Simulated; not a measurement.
## Cu started on a Li site and a Li vacancy, 6.20 Å apart on the ideal sites in rocksalt LiCl, 63 atoms, charge −1

Theory: DFT, PBEsol, PAW, plane waves.

Command:

```sh
dft run in.yaml --threads 8 --pin off --max-ram 118750MiB --runs-dir r --events-out ev --progress --plain --backend cuda --devices 0,
```

The input less its lattice and atoms:

```yaml
crystal:
  symmetry: { detect: false }
kpoints:
  mp_grid: { grid: [1, 1, 1], shift: [0.25, 0.25, 0.25] }
hamiltonian:
  xc: pbesol
total_charge: -1
scf:
  occupations: { method: fermi_dirac, width: 0.01 }
relax:
  f_tol: 0.03
  max_steps: 80
  escape_saddle: false
  adjacent_minimum: "off"
output:
  forces: true
  eigenvalues: true
  populations: true
  charged_corrections: { epsilon: 11 }
```

Start:

```
Cl Li Cu
1.0
    10.13271    0.00000    0.00000
     0.00000   10.13271    0.00000
     0.00000    0.00000   10.13271
Cl Li Cu
32 30 1
Direct
  0.25002 0.00145 0.99947
  0.24480 0.99840 0.49801
  0.25056 0.50139 0.99791
  0.24900 0.50247 0.50250
  0.75127 0.99930 0.99970
  0.75067 0.99650 0.50256
  0.74980 0.50280 0.99904
  0.75163 0.49951 0.49936
  0.00025 0.25035 0.00122
  0.00109 0.25294 0.50040
  0.99867 0.75155 0.99674
  0.99687 0.75129 0.49865
  0.50133 0.25300 0.00069
  0.50065 0.25115 0.50340
  0.50092 0.74950 0.99812
  0.50160 0.75036 0.50014
  0.00028 0.99976 0.25113
  0.99446 0.00194 0.74828
  0.99921 0.50161 0.24901
  0.00566 0.49873 0.74862
  0.49842 0.99857 0.24747
  0.50022 0.99981 0.75350
  0.49649 0.49915 0.25117
  0.50177 0.49994 0.74996
  0.25204 0.24662 0.24712
  0.24973 0.24924 0.74860
  0.24849 0.75069 0.24808
  0.24791 0.74805 0.75265
  0.74749 0.24967 0.24743
  0.74937 0.25118 0.74722
  0.74538 0.74774 0.24999
  0.75175 0.74817 0.74999
  0.99882 0.99906 0.99955
  0.00027 0.99664 0.50328
  0.99999 0.49781 0.00060
  0.00016 0.50018 0.49758
  0.50141 0.99884 0.99792
  0.49990 0.00071 0.50533
  0.50017 0.50174 0.99842
  0.25187 0.24593 0.50234
  0.25141 0.74899 0.00088
  0.25281 0.74803 0.50059
  0.74888 0.24968 0.00401
  0.75040 0.25159 0.50045
  0.75055 0.74720 0.99877
  0.75064 0.74865 0.49963
  0.25121 0.00162 0.24857
  0.25005 0.99906 0.74909
  0.25092 0.50013 0.24754
  0.24930 0.50029 0.75008
  0.74931 0.00087 0.25246
  0.74800 0.00252 0.74901
  0.74825 0.50040 0.24735
  0.74942 0.49934 0.74698
  0.99744 0.25082 0.24775
  0.00377 0.24776 0.75551
  0.00422 0.75222 0.24864
  0.00144 0.75293 0.74873
  0.50080 0.24821 0.25360
  0.50055 0.24562 0.75047
  0.50225 0.75216 0.25177
  0.50138 0.74863 0.74947
  0.50308 0.50279 0.50051
```

Steps:

```json
{"step": "start", "energy less the first (eV)": "0.000", "largest force component (eV/Å)": "0.489"}
{"step": "1", "energy less the first (eV)": "-0.317", "largest force component (eV/Å)": "0.203"}
{"step": "2", "energy less the first (eV)": "-0.379", "largest force component (eV/Å)": "0.032"}
{"step": "3", "energy less the first (eV)": "-0.380", "largest force component (eV/Å)": "0.029"}
```

A structure on the way, about -0.32 eV from the start:

```xyz
63
Lattice="10.1327 0.0000 0.0000 0.0000 10.1327 0.0000 0.0000 0.0000 10.1327" Properties=species:S:1:pos:R:3 pbc="T T T"
Cl    2.5186    9.9881   10.1326
Cl    2.5353   10.0979    5.0833
Cl    2.5339    5.1842   10.1207
Cl    2.5404    5.1006    5.0623
Cl    7.5940   10.1057   10.1215
Cl    7.6002    0.0010    5.0560
Cl    7.6023    5.0891    0.0038
Cl    7.6012    5.0807    5.0649
Cl    9.9938    2.5330   10.1260
Cl   10.0992    2.5281    5.0379
Cl   10.1027    7.6094    0.0074
Cl   10.1169    7.5895    5.0745
Cl    5.2003    2.5343   10.1113
Cl    5.0742    2.5435    5.0635
Cl    5.0871    7.5852   10.1250
Cl    5.0740    7.6010    5.0765
Cl   10.0981   10.1060    2.5509
Cl   10.1188   10.1291    7.5745
Cl   10.1251    5.0813    2.5426
Cl   10.1025    5.0763    7.5854
Cl    5.0760   10.1144    2.5459
Cl    5.0991   10.1221    7.5884
Cl    5.0693    5.0834    2.5592
Cl    5.0637    5.0914    7.5654
Cl    2.5364    2.5336    2.6948
Cl    2.5428    2.5285    7.4734
Cl    2.5413    7.6014    2.5365
Cl    2.5271    7.6192    7.5711
Cl    7.5840    2.5367    2.5624
Cl    7.5949    2.5404    7.5842
Cl    7.5878    7.5959    2.5366
Cl    7.6008    7.5847    7.5858
Li    0.0131    0.0166    0.0004
Li    0.0252   10.0995    5.0855
Li    0.0341    5.0158    0.0048
Li    0.0115    5.0367    5.0586
Li    5.0287    0.0161   10.1164
Li    5.0759    0.0132    5.0899
Li    5.0329    5.0299   10.1103
Li    2.5252    2.5061    5.0792
Li    2.5417    7.5877   10.1279
Li    2.5550    7.5750    5.0592
Li    7.5871    2.5198    0.0509
Li    7.5972    2.5642    5.0953
Li    7.6038    7.5714   10.1193
Li    7.6113    7.6071    5.0602
Li    2.5366    0.0583    2.5023
Li    2.5528    0.0419    7.6498
Li    2.5575    5.0323    2.4747
Li    2.4815    5.0511    7.6195
Li    7.5921    0.0145    2.5279
Li    7.6152    0.0248    7.5832
Li    7.5974    5.0788    2.5140
Li    7.5674    5.0547    7.5887
Li    0.0230    2.5266    2.4747
Li    0.0665    2.5217    7.6522
Li    0.0551    7.6090    2.5357
Li    0.0137    7.6117    7.6188
Li    5.0292    2.5302    2.5013
Li    5.0424    2.5137    7.6201
Li    5.1006    7.6205    2.5441
Li    5.0713    7.5875    7.6098
Cu    5.0919    5.0929    5.0618
```

End:

```
Cl Li Cu
1.0
    10.13271    0.00000    0.00000
     0.00000   10.13271    0.00000
     0.00000    0.00000   10.13271
Cl Li Cu
32 30 1
Direct
  0.25018 0.99064 0.99992
  0.25034 0.99747 0.49989
  0.25037 0.50891 0.99989
  0.25143 0.50210 0.49978
  0.74991 0.99748 0.99999
  0.74985 0.99895 0.49994
  0.74975 0.50220 0.99992
  0.74877 0.50095 0.50009
  0.99086 0.24989 0.99995
  0.99764 0.25010 0.49994
  0.99770 0.74970 0.99994
  0.99924 0.74974 0.49994
  0.50908 0.25018 0.99992
  0.50235 0.25125 0.49978
  0.50245 0.74955 0.99996
  0.50117 0.74849 0.50006
  0.99953 0.99928 0.25053
  0.99950 0.99929 0.74935
  0.99950 0.50039 0.25067
  0.99964 0.50041 0.74916
  0.50061 0.99928 0.25067
  0.50061 0.99938 0.74920
  0.50037 0.50014 0.25234
  0.50071 0.50046 0.74746
  0.25004 0.24983 0.25917
  0.25010 0.24991 0.74057
  0.25013 0.74977 0.25234
  0.25018 0.74975 0.74752
  0.75005 0.24994 0.25232
  0.74998 0.24997 0.74751
  0.74998 0.74974 0.25096
  0.75004 0.74984 0.74900
  0.00626 0.00599 0.99993
  0.00169 0.00148 0.49993
  0.00589 0.49387 0.99987
  0.00232 0.49829 0.49988
  0.49406 0.00564 0.99991
  0.49855 0.00216 0.49989
  0.49418 0.49395 0.99980
  0.25036 0.25025 0.49989
  0.25015 0.74971 0.99997
  0.25005 0.74976 0.49991
  0.74991 0.24991 0.99986
  0.74995 0.24987 0.49987
  0.75003 0.74985 0.99998
  0.75008 0.74992 0.50001
  0.25018 0.00585 0.24399
  0.25023 0.00601 0.75601
  0.25022 0.49374 0.24407
  0.25039 0.49399 0.75548
  0.74998 0.00139 0.24832
  0.75000 0.00150 0.75158
  0.74961 0.49828 0.24892
  0.74970 0.49842 0.75097
  0.00601 0.24986 0.24392
  0.00619 0.25007 0.75596
  0.00157 0.74966 0.24838
  0.00167 0.74982 0.75157
  0.49394 0.25011 0.24414
  0.49415 0.25027 0.75561
  0.49847 0.74944 0.24896
  0.49861 0.74953 0.75095
  0.49998 0.49970 0.49977
```

The run converged.

Time: 6.1 s of wall time on one NVIDIA GB300 with 8 processor threads, on a host shared with other runs; peak host memory 1.9 GiB.

Problem. How much energy did the relaxation gain, and which atom moved most?

Solution. 0.38 eV in 3 steps, from a start with small random displacements; atom 25 (Cl) moved 0.13 Å, the median atom 0.04 Å (drift of the whole cell removed).

The one k point has no symmetry partners, which can distort the end along one axis.
